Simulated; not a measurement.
# GeS2: the cost of one run

Computed with an electronic-structure code (DFT PBEsol, scalar-relativistic, plane waves, PAW, unless a step's input says otherwise).

1 further run of the same task is left out (set aside as unsound or not needed). Runs told in other sessions of the task aren't counted.

## Step 1: The system as given

The structure is tetragonal, space group I-42d (No. 122). Conventional cell: a = 5.500 Å, b = 5.500 Å, c = 8.608 Å, α = 90.00°, β = 90.00°, γ = 90.00°. Around Si (site symmetry -4) lie 4 S at 2.14 Å. S (site symmetry 2) is surrounded by 2 Si at 2.14 Å.

Structure file:

```cif
data_structure
_symmetry_space_group_name_H-M 'I-42d'
_symmetry_Int_Tables_number 122
_cell_length_a 5.5001
_cell_length_b 5.5001
_cell_length_c 8.6084
_cell_angle_alpha 90.000
_cell_angle_beta 90.000
_cell_angle_gamma 90.000
_cell_volume 260.41
loop_
_atom_site_label
_atom_site_type_symbol
_atom_site_symmetry_multiplicity
_atom_site_Wyckoff_symbol
_atom_site_fract_x
_atom_site_fract_y
_atom_site_fract_z
_atom_site_occupancy
Si1 Si 4 a 0.00000 0.00000 0.00000 1
S1 S 8 d 0.22529 0.25000 0.12500 1
```

This cell was relaxed beforehand with the same method: volume 21.70 Å³/atom, gap on the mesh 2.90 eV.

## Step 2: The substitution Si → Ge

GeS2 starts from the relaxed positions of SiS2, with all lengths scaled by 1.018, a guess from tabulated radii.

## Step 3: Quick check of gap, pressure and forces (GeS2)

File input.yaml:

```yaml
crystal:
  lattice:
    - [-2.7999135648, 2.7999135648, 4.3822774218]
    - [2.7999135648, -2.7999135648, 4.3822774218]
    - [2.7999135648, 2.7999135648, -4.3822774218]
  atoms:
    - { symbol: Ge, position: [0.0, 0.0, 0.0] }
    - { symbol: Ge, position: [0.75, 0.25, 0.5] }
    - { symbol: S, position: [0.375, 0.3502909784, 0.4752909784] }
    - { symbol: S, position: [0.6497090216, 0.125, 0.0247090216] }
    - { symbol: S, position: [0.875, 0.8997090216, 0.5247090216] }
    - { symbol: S, position: [0.1002909784, 0.625, 0.9752909784] }
basis:
  ecutwfc: 420
kpoints:
  mp_grid: { grid: [4, 4, 4] }
hamiltonian:
  xc: pbesol
scf:
  occupations: { method: gaussian, width: 0.1 }
output:
  forces: true
  stress: true
  eigenvalues: true
```

Started as:

```
$ dft run input.yaml --threads 1 --pin off --max-ram 2560MiB --backend cpu --events-out ev --progress --plain --runs-dir out
```

Q: Estimate wall time and peak memory on 1 thread of Intel Xeon Platinum 8488C (Sapphire Rapids), shared host.

About 3.2 s, with a peak of 0.41 GiB.
